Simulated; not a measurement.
Theory: DFT PBE, scalar-relativistic, plane waves, PAW, and for the lanthanide a 4f-in-core norm-conserving potential. Several structures of SmSb from a search were relaxed, and the powder pattern of one of them was computed from 10° to 70° in 2θ (λ = 1.5406 Å).

Cu Kα1 powder pattern (kinematic, no thermal factors).
| 2θ (°) | relative intensity |
| --- | --- |
| 24.43 | 2 |
| 28.28 | 100 |
| 40.43 | 77 |
| 47.80 | 1 |
| 50.07 | 27 |
| 58.50 | 13 |
| 66.23 | 35 |

Problem. Which structure gives it?
A.

Space group P6_3/mmc (No. 194). a = 4.419 Å, b = 4.419 Å, c = 7.674 Å, α = 90.00°, β = 90.00°, γ = 120.00°
```json
{"atom": "Sm", "site": "2a", "symmetry": "-3m.", "x": "0.0000", "y": "0.0000", "z": "0.0000"}
{"atom": "Sb", "site": "2c", "symmetry": "-6m2", "x": "0.3333", "y": "0.6667", "z": "0.2500"}
```

B.

Space group Cmcm (No. 63). a = 4.199 Å, b = 11.883 Å, c = 4.772 Å, α = 90.00°, β = 90.00°, γ = 90.00°
| atom | site | symmetry | x | y | z |
| --- | --- | --- | --- | --- | --- |
| Sm | 4c | m2m | 0.5000 | 0.8760 | 0.2500 |
| Sb | 4c | m2m | 0.5000 | 0.6135 | 0.2500 |

C.

Space group Fm-3m (No. 225). a = 6.305 Å, b = 6.305 Å, c = 6.305 Å, α = 90.00°, β = 90.00°, γ = 90.00°
```json
{"atom": "Sm", "site": "4b", "symmetry": "m-3m", "x": "0.5000", "y": "0.0000", "z": "0.0000"}
{"atom": "Sb", "site": "4a", "symmetry": "m-3m", "x": "0.0000", "y": "0.0000", "z": "0.0000"}
```

Solution. C. Its strongest line, at 2θ = 28.28°, has d = λ/(2 sin θ) = 3.153 Å and is the (2 0 0) reflection of the conventional Fm-3m cell with a = 6.305 Å. The others have their strongest lines at 29.3° (Cmcm); 33.0° (P6_3/mmc). In energy it is the lowest of those shown.

These are computed cells and needn't be stable.

The lanthanide is trivalent by construction, without f bands, f moments or other valences.

Time and hardware: 3 of the runs behind this (PBE cell relaxation; inputs of 2 to 4 atoms) needed 19 s to 2.3 min of wall time each, on one thread of Intel Xeon 6975P-C (Granite Rapids). Launch command: `dft run input.yaml --threads 1 --pin off --max-ram 2816MiB --backend cpu --events-out ev --progress --plain --runs-dir out`. The hosts were shared, and the program was a development build.
